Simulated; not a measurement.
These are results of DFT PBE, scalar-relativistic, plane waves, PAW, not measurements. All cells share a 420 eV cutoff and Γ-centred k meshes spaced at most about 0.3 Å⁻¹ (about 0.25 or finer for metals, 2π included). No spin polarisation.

Temperature and zero-point effects are left out.

Question: Order these relaxed structures of Zn2GaO2 by energy, lowest first, with the energy over the lowest of them.
A. Space group P6/mmm (No. 191), hexagonal, a = 5.956 Å, c = 3.495 Å. Zn has 2 O at 1.75 Å, 3 Ga at 3.44 Å and 5 Zn at 3.44–3.50 Å; Ga is surrounded by 6 Zn at 3.44 Å, 2 Ga at 3.50 Å and 12 O at 3.86 Å (long against the sum of covalent radii); around O lie 2 Zn at 1.75 Å, 5 O at 3.44–3.50 Å, 6 Ga at 3.86 Å and 6 Zn at 3.86 Å.
B. Space group P4/mmm (No. 123), tetragonal, a = 5.337 Å, c = 3.571 Å. Zn is surrounded by 2 O at 1.79 Å; Ga is surrounded by 4 O at 2.67 Å (long against the sum of covalent radii); O has 2 Zn at 1.79 Å and 2 Ga at 2.67 Å.
C. Space group P6/mmm (No. 191), hexagonal, a = 5.437 Å, c = 3.537 Å. Around Zn lie 2 O at 1.77 Å, 3 Zn at 3.14 Å, 2 Zn at 3.54 Å, 6 O at 3.60 Å and 6 Ga at 3.60 Å; Ga is surrounded by 6 O at 3.14 Å, 2 Ga at 3.54 Å and 12 Zn at 3.60 Å (long against the sum of covalent radii); around O lie 2 Zn at 1.77 Å, 3 O at 3.14 Å and 3 Ga at 3.14 Å.
D. Space group P-3m1 (No. 164), trigonal, a = 3.335 Å, c = 8.154 Å. Zn is surrounded by 3 O at 1.93 Å, 1 O at 2.40 Å, 3 Zn at 3.07 Å, 6 Zn at 3.34 Å and 3 Ga at 3.46 Å; around Ga lie 6 Ga at 3.34 Å, 6 O at 3.46 Å and 6 Zn at 3.46 Å; O has 3 Zn at 1.93 Å, 1 Zn at 2.40 Å, 3 O at 3.08 Å, 6 O at 3.34 Å and 3 Ga at 3.46 Å.

Answer: D (0 meV/atom), B (385 meV/atom), C (442 meV/atom), A (559 meV/atom). Counting O atoms around Ga and Zn (those within 1.25 times the shortest such distance or 1.15 times the sum of covalent radii, 1.27 where that leaves under three; a plus sign parts nearer from farther groups; the shortest distance is added where it exceeds 1.18 times the sum of covalent radii): D has Zn 3+1, Ga 6 from 3.5 Å; B has Zn 2, Ga 4 from 2.7 Å; C has Zn 2, Ga 6 from 3.1 Å; A has Zn 2, Ga 12 from 3.9 Å. All come from invented guesses.

No dispersion correction is applied, so the spacing and binding between layers, chains or molecules are poorly described (P-3m1, P6/mmm at 18.1 Å³/atom, P6/mmm at 21.5 Å³/atom), and this can change margins and order among such cells. In P-3m1, P4/mmm, P6/mmm at 18.1 Å³/atom, P6/mmm at 21.5 Å³/atom an odd number of electrons in the primitive cell allows no gap without spin; a larger cell or a magnetic state could open one. Cells relaxed within their symmetry can be saddle points. Some candidate types were left out of the draw beforehand, so a known form may be missing.
